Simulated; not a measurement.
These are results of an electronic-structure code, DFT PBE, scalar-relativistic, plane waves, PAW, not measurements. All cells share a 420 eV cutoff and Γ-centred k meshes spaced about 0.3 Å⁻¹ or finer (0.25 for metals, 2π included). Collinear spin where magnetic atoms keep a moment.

Temperature and zero-point effects are left out.

Compare these two cells of Ga2FeN2, each relaxed at this level.

A. (no moments)

```xyz
5
Lattice="4.4166 0.0000 0.0000 -2.2083 3.8249 0.0000 0.0000 0.0000 4.7874" Properties=species:S:1:pos:R:3 pbc="T T T"
Ga    0.0000    2.5499    2.3937
Ga    2.2083    1.2750    2.3937
Fe    0.0000    0.0000    2.3937
N     0.0000    0.0000    0.5751
N     0.0000    0.0000    4.2123
```

B. (ferromagnetic moments up to 3.3 μB)

```xyz
5
Lattice="3.0335 0.0000 0.0000 -1.5167 2.6271 0.0000 0.0000 0.0000 7.2833" Properties=species:S:1:pos:R:3 pbc="T T T"
Ga    0.0000    1.7514    4.8552
Ga    1.5167    0.8757    2.4282
Fe    0.0000    0.0000    0.0000
N     1.5167    0.8757    5.9345
N     0.0000    1.7514    1.3489
```

Task: Which is lower in energy, and by how much?

Result: A is lower, by 186 meV/atom. A has space group P6/mmm (No. 191), 16.2 Å³/atom and no gap on its mesh; B has space group P-3m1 (No. 164), 11.6 Å³/atom and no gap. Counting N atoms around Fe and Ga (those within 1.25 times the shortest such distance or 1.15 times the sum of covalent radii, 1.27 where that leaves under three; a plus sign parts nearer from farther groups; the shortest distance is added where it exceeds 1.18 times the sum of covalent radii), A has Ga 6+6 from 3.1 Å, Fe 2 and B has Ga 3, Fe 6. A holds N–N pairs (shortest 1.15 Å); in B the shortest N–N distance is 3.03 Å. Their magnetic states differ too. The lower one is the more open, so pressure narrows the difference. Both come from trial cells of a structure search.

The magnetic state reached may not be the lowest. Trial moments fell under 0.15 μB along the way in P6/mmm; another start might hold them. Cells relaxed within their symmetry can be saddle points. Some types were kept out of the candidates beforehand, so the set may lack a known form.

Cost: 3 of the runs behind this (PBE cell relaxation; inputs of 5 atoms) needed 95 s to 5.7 min of wall time each, on one thread of Intel Xeon at 2.5 GHz (Skylake/Cascade Lake). Launch command: `dft run input.yaml --threads 1 --pin off --max-ram 2560MiB --backend cpu --events-out ev --progress --plain --runs-dir out`. The hosts were shared, and the program was a development build.
